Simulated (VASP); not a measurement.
# Co (Pm-3m) in VASP: notebook

One crystal, Co, is run at these levels: LDA; tasks: single point.

Program: VASP 6.6.1. These are calculated values, not measurements. Logs are shortened: lines on timing, memory, paths and dates and some standing lists are left out, and cuts for length are marked.

## 1. The structure

Symmetry: Pm-3m, No. 221, cubic system. Conventional cell: a = 2.225 Å, b = 2.225 Å, c = 2.225 Å, α = 90.00°, β = 90.00°, γ = 90.00°. Co (site symmetry m-3m) is surrounded by 6 Co at 2.22 Å.

This isn't the form of Co at room conditions, which is hcp.

## 2. Single point, LDA

INCAR

```
SYSTEM = Co
PREC = Accurate
ENCUT = 520
EDIFF = 1E-7
ISMEAR = -1
SIGMA = 0.1
LREAL = .False.
LASPH = .True.
NELM = 80
ALGO = Normal
ISIF = 2
LWAVE = .False.
LCHARG = .False.
GGA = CA
NBANDS = 10
```

KPOINTS

```
Automatic mesh
0
Gamma
  16 16 16
  0 0 0
```

POSCAR

```
Co
1.0
    2.2247716226      0.0000000000      0.0000000000
    0.0000000000      2.2247716226      0.0000000000
    0.0000000000      0.0000000000      2.2247716226
Co
1
Direct
    0.0000000000      0.0000000000      0.0000000000
```

Potentials or basis: VASP PAW LDA potentials, release 64 (Co).

On the command line:

```
> cat potpaw_LDA.64/Co/POTCAR > POTCAR
> mpirun -np 1 vasp_std > vasp.out
```

OUTCAR:

```text
SYSTEM = Co
   PREC = Accurate
   ENCUT = 520
   EDIFF = 1E-7
   ISMEAR = -1
   LREAL = .False.
   LASPH = .True.
   NELM = 80
   ISIF = 2
   GGA = CA

 ion  position               nearest neighbor table
   1  0.000  0.000  0.000-

  LATTYP: Found a simple cubic cell.
 ALAT       =     2.2247716226

  Lattice vectors:

 A1 = (   2.2247716226,   0.0000000000,   0.0000000000)
 A2 = (   0.0000000000,   2.2247716226,   0.0000000000)
 A3 = (   0.0000000000,   0.0000000000,   2.2247716226)

Analysis of symmetry for initial positions (statically):
=====================================================================
 Subroutine PRICEL returns:
 Original cell was already a primitive cell.

 Routine SETGRP: Setting up the symmetry group for a
 simple cubic supercell.

 Subroutine GETGRP returns: Found 48 space group operations
 (whereof 48 operations were pure point group operations)
 out of a pool of 48 trial point group operations.

The static configuration has the point symmetry O_h .

Analysis of symmetry for dynamics (positions and initial velocities):
=====================================================================
 Subroutine PRICEL returns:
 Original cell was already a primitive cell.

 Routine SETGRP: Setting up the symmetry group for a
 simple cubic supercell.

 Subroutine GETGRP returns: Found 48 space group operations
 (whereof 48 operations were pure point group operations)
 out of a pool of 48 trial point group operations.

The dynamic configuration has the point symmetry O_h .

 Subroutine INISYM returns: Found 48 space group operations
 (whereof 48 operations are pure point group operations),
 and found     1 'primitive' translations

----------------------------------------------------------------------------------------

                                     Primitive cell

  volume of cell :      11.0117

  direct lattice vectors                    reciprocal lattice vectors
     2.224771623  0.000000000  0.000000000     0.449484338  0.000000000  0.000000000
     0.000000000  2.224771623  0.000000000     0.000000000  0.449484338  0.000000000
     0.000000000  0.000000000  2.224771623     0.000000000  0.000000000  0.449484338

  length of vectors
     2.224771623  2.224771623  2.224771623     0.449484338  0.449484338  0.449484338

  position of ions in fractional coordinates (direct lattice)
     0.000000000  0.000000000  0.000000000

  ion indices of the primitive-cell ions
   primitive index   ion index
                 1           1

----------------------------------------------------------------------------------------

 KPOINTS: Automatic mesh

Automatic generation of k-mesh.
 Grid dimensions read from file:
 generate k-points for:   16   16   16

 Generating k-lattice:

  Cartesian coordinates                     Fractional coordinates (reciprocal lattice)
     0.028092771  0.000000000  0.000000000     0.062500000  0.000000000  0.000000000
     0.000000000  0.028092771  0.000000000     0.000000000  0.062500000  0.000000000
     0.000000000  0.000000000  0.028092771     0.000000000  0.000000000  0.062500000

  Length of vectors
     0.028092771  0.028092771  0.028092771

  Shift w.r.t. Gamma in fractional coordinates (k-lattice)
     0.000000000  0.000000000  0.000000000

 Subroutine IBZKPT returns following result:
 ===========================================

 Found    165 irreducible k-points:

 Following reciprocal coordinates:
            Coordinates               Weight
  0.000000  0.000000  0.000000      1.000000
  0.062500  0.000000  0.000000      6.000000
  0.125000  0.000000  0.000000      6.000000
  0.187500  0.000000  0.000000      6.000000
  0.250000  0.000000  0.000000      6.000000
  0.312500  0.000000  0.000000      6.000000
[... 16 lines left out ...]
  0.437500  0.125000  0.000000     24.000000
  0.500000  0.125000  0.000000     12.000000
 [... further k-points ...]
   k-points           NKPTS =    165   k-points in BZ     NKDIM =    165   number of bands    NBANDS=     10
   number of dos      NEDOS =    301   number of ions     NIONS =      1
   total plane-waves  NPLWV =   5832
   dimension x,y,z NGX =    18 NGY =   18 NGZ =   18
   dimension x,y,z NGXF=    36 NGYF=   36 NGZF=   36
   ions per type =               1
   NGX,Y,Z   is equivalent  to a cutoff of  13.45, 13.45, 13.45 a.u.
   NGXF,Y,Z  is equivalent  to a cutoff of  26.90, 26.90, 26.90 a.u.
 SYSTEM =  Co
   PREC   = accura    normal or accurate (medium, high low for compatibility)
   ISTART =      0    job   : 0-new  1-cont  2-samecut
   ICHARG =      2    charge: 1-file 2-atom 10-const
   ISPIN  =      1    spin polarized calculation?
   LNONCOLLINEAR =      F non collinear calculations
   LSORBIT =      F    spin-orbit coupling
   LASPH  =      T    aspherical Exc in radial PAW
   ENCUT  =  520.0 eV  38.22 Ry    6.18 a.u.   4.14  4.14  4.14*2*pi/ulx,y,z
   NELM   =     80;   NELMIN=  2; NELMDL= -5     # of ELM steps
   EDIFF  = 0.1E-06   stopping-criterion for ELM
   LREAL  =      F    real-space projection
   EDIFFG = 0.1E-05   stopping-criterion for IOM
   NSW    =      0    number of steps for IOM
   IBRION =     -1    ionic relax: 0-MD 1-quasi-New 2-CG
   NFREE  =      0    steps in history (QN), initial steepest desc. (CG)
   ISIF   =      2    stress and relaxation
   ISYM   =      2    0-nonsym 1-usesym 2-fastsym
   POTIM  = 0.5000    time-step for ionic-motion
   TEBEG  =    0.0;   TEEND  =   0.0 temperature during run
   PSTRESS=    0.0 pullay stress
   NELECT =       9.0000    total number of electrons
   NUPDOWN=      -1.0000    fix difference up-down
   EMIN   =  10.00;   EMAX   =-10.00  energy-range for DOS
   EFERMI =   0.00;   METHOD = LEGACY
   ISMEAR =    -1;   SIGMA  =   0.10  broadening in eV -4-tet -1-fermi 0-gaus
   EFERMI_NEDOS =   21; number of points for ismear=-14 and -15
   IALGO  =     38    algorithm
   IMIX   =      4    mixing-type and parameters
     AMIX     =   0.40;   BMIX     =  1.00
     AMIX_MAG =   1.60;   BMIX_MAG =  1.00
  volume/ion in A,a.u.               =      11.01        74.31
  Fermi-wavevector in a.u.,A,eV,Ry     =   1.530630  2.892471 31.876114  2.342828
  Thomas-Fermi vector in A             =   2.638086
   LORBIT       =      0    0 simple, 1 ext, 2 COOP (PROOUT), +10 PAW based schemes
   GGA     = CA    functional components
   LHFCALC =     F    Hartree Fock is set to
   AEXX    =    0.0000 exact exchange contribution
   IVDW    =     0    specifies the selected vdW correction
   LEPSILON=     F    determine dielectric tensor
   LRPA    =     F    only Hartree local field effects (RPA)
 non-spin polarized calculation
  energy-cutoff  :      520.00
  volume of cell :       11.01
 maximum number of plane-waves:       305
 NGX is ok and might be reduce to    18
   NGX =  9   NGY =  9   NGZ =  9

 number of electron       8.9999994 magnetization

 Free energy of the ion-electron system (eV)
  ---------------------------------------------------
  ext. energy  EPLUGINS =         0.00000000
  ---------------------------------------------------
  free energy    TOTEN  =        -7.20158455 eV

  energy without entropy =       -7.11656531  energy(sigma->0) =       -7.15907493

 E-fermi :   9.7917     XC(G=0): -13.5463

 val. band max:        9.7914438188   @ k =   0.4375   0.1875   0.1250
 cond. band min:       9.7924635429   @ k =   0.4375   0.3125   0.1875
 fundamental gap:      0.0010197242
 Fermi energy:         9.7916746045

 k-point     1 :       0.0000    0.0000    0.0000
  band No.  band energies     occupation
      1       1.1198      2.00000
      2       5.7649      2.00000
      3       5.7649      2.00000
      4      10.3454      0.00784
      5      10.3454      0.00784
      6      10.3454      0.00784
      7      30.9924      0.00000
      8      30.9924      0.00000
      9      30.9924      0.00000
     10      35.3880      0.00000

 k-point     2 :       0.0625    0.0000    0.0000
  band No.  band energies     occupation
      1       1.2496      2.00000
      2       5.7869      2.00000
      3       5.8373      2.00000
      4      10.2818      0.01477
      5      10.2818      0.01477
      6      10.3504      0.00746
      7      29.4392      0.00000
      8      31.1758      0.00000
      9      31.1758      0.00000
     10      35.3759      0.00000

 k-point     3 :       0.1250    0.0000    0.0000
  band No.  band energies     occupation
      1       1.6304      2.00000
      2       5.8501      2.00000
      3       6.0486      2.00000
      4      10.1039      0.08443
      5      10.1039      0.08443
      6      10.3648      0.00647
      7      26.7596      0.00000
      8      31.7135      0.00000
      9      31.7135      0.00000
     10      35.3389      0.00000

 k-point     4 :       0.1875    0.0000    0.0000
  band No.  band energies     occupation
      1       2.2357      2.00000
      2       5.9458      2.00000
      3       6.3819      2.00000
      4       9.8463      0.73370
      5       9.8463      0.73370
      6      10.3863      0.00522
      7      24.0241      0.00000
      8      32.5730      0.00000
      9      32.5730      0.00000
     10      35.2776      0.00000
[... 222 lines left out ...]
 k-point    22 :       0.3750    0.1250    0.0000
  band No.  band energies     occupation
      1       5.1015      2.00000
      2       6.5168      2.00000
      3       7.4336      2.00000
      4       9.0862      1.99827
      5       9.5528      1.83199
      6      10.2473      0.02079
      7      17.4296      0.00000
      8      30.9110      0.00000
      9      36.5358      0.00000
     10      37.2814      0.00000

 k-point    23 :       0.4375    0.1250    0.0000
  band No.  band energies     occupation
      1       5.7365      2.00000
      2       6.6261      2.00000
      3       7.2907      2.00000
      4       8.9398      1.99960
      5      10.1114      0.07853
      6      10.2646      0.01751
      7      15.8456      0.00000
      8      31.9457      0.00000
      9      36.0055      0.00000
     10      37.3946      0.00000

 k-point    24 :       0.5000    0.1250    0.0000
  band No.  band energies     occupation
      1       5.9953      2.00000
      2       6.7091      2.00000
      3       7.1440      2.00000
      4       8.8890      1.99976
      5      10.2708      0.01647
      6      10.4406      0.00304
      7      15.1858      0.00000
      8      32.4906      0.00000
      9      35.4966      0.00000
     10      37.2333      0.00000

 [... further k-points ...]

------------------------ aborting loop because EDIFF is reached ----------------------------------------

  FORCE on cell =-STRESS in cart. coord.  units (eV):
  Direction    XX          YY          ZZ          XY          YZ          ZX
  --------------------------------------------------------------------------------------
  -------------------------------------------------------------------------------------
  Total       -0.0648475     -0.0648475     -0.0648475      0.0000000      0.0000000      0.0000000
  in kB       -9.4351176     -9.4351176     -9.4351176      0.0000000      0.0000000      0.0000000
  external PRESSURE =      -9.4351176 kB  Pullay stress =       0.0000000 kB

 VOLUME and BASIS-vectors are now :
 -----------------------------------------------------------------------------
  energy-cutoff  :      520.00
  volume of cell :       11.01
      direct lattice vectors                 reciprocal lattice vectors
     2.224771623  0.000000000  0.000000000     0.449484338  0.000000000  0.000000000
     0.000000000  2.224771623  0.000000000     0.000000000  0.449484338  0.000000000
     0.000000000  0.000000000  2.224771623     0.000000000  0.000000000  0.449484338

 POSITION                                       TOTAL-FORCE (eV/Angst)
 -----------------------------------------------------------------------------------
      0.00000      0.00000      0.00000         0.000000      0.000000      0.000000
 -----------------------------------------------------------------------------------
    total drift:                               -0.000000      0.000000      0.000000

  FREE ENERGIE OF THE ION-ELECTRON SYSTEM (eV)
  ---------------------------------------------------
  free  energy   TOTEN  =        -7.2015845461 eV

  energy  without entropy=       -7.1165653088  energy(sigma->0) =       -7.15907493
```

Wall time 8.8 s (1 thread of Intel Xeon Platinum 8559C (Emerald Rapids), shared host); peak memory 0.12 GiB.

What came out:

| Quantity | Value |
| --- | --- |
| Free energy | -7.2016 eV |
| Pressure | -0.9 GPa |
| Band gap on the k mesh | none (metal or under the smearing width) |

Caveat: the run has no spin polarisation. Spin polarisation is off, so any magnetic state and its effect on volume and gap are missing.

## 3. Single point, LDA

This run uses another cell than the first one, of 10.57 Å³/atom, 0.960 times its volume.

INCAR

```
SYSTEM = Co
PREC     = Accurate       ! precision mode
ENCUT    = 520            ! plane-wave cutoff, eV
EDIFF    = 1E-6           ! SCF threshold, eV
ISMEAR   = -1             ! smearing method
SIGMA    = 0.1            ! smearing width, eV
LREAL    = .FALSE.        ! projectors in reciprocal space
LASPH    = .TRUE.         ! aspherical terms in the spheres
NELM     = 60             ! most SCF steps
ALGO     = Normal         ! electronic algorithm
ISIF     = 2              ! what is computed and relaxed
LWAVE    = .FALSE.        ! write WAVECAR
LCHARG   = .FALSE.        ! write CHGCAR
GGA      = CA             ! functional
NBANDS   = 10             ! bands
```

KPOINTS

```
Automatic mesh
0
G
  16 16 16
  0 0 0
```

POSCAR

```
Co
1.0
    2.1947034553      0.0000000000      0.0000000000
    0.0000000000      2.1947034553      0.0000000000
    0.0000000000      0.0000000000      2.1947034553
Co
1
Direct
    0.0000000000      0.0000000000      0.0000000000
```

Potentials or basis: VASP PAW LDA potentials, release 64 (Co).

On the command line:

```
> cat potpaw_LDA.64/Co/POTCAR > POTCAR
> mpirun -np 1 vasp_std > vasp.out
```

Run time: 4.8 s. Hardware: 1 thread of Intel Xeon Platinum 8559C (Emerald Rapids), shared host; peak memory 0.12 GiB.

It converged, with:

* Free energy: -7.1909 eV
* Pressure: 9.1 GPa
* Band gap on the k mesh: none (metal or under the smearing width)

Levels at points of the mesh, in eV from the Fermi level:
| k point | band 2 | band 3 | band 4 | band 5 | band 6 | band 7 |
| --- | --- | --- | --- | --- | --- | --- |
| (0.00, 0.00, 0.00) | -4.26 | -4.26 | 0.59 | 0.59 | 0.59 | 21.72 |
| (0.50, 0.00, 0.00) | -3.62 | -1.40 | -1.01 | -1.01 | 0.73 | 5.64 |
| (0.50, 0.50, 0.00) | -3.02 | -0.68 | -0.68 | 1.66 | 5.99 | 5.99 |
| (0.50, 0.50, 0.50) | -3.88 | -3.88 | 1.74 | 1.74 | 13.84 | 14.07 |

Caveat: the run has no spin polarisation. Spin polarisation is off, so any magnetic state and its effect on volume and gap are missing.
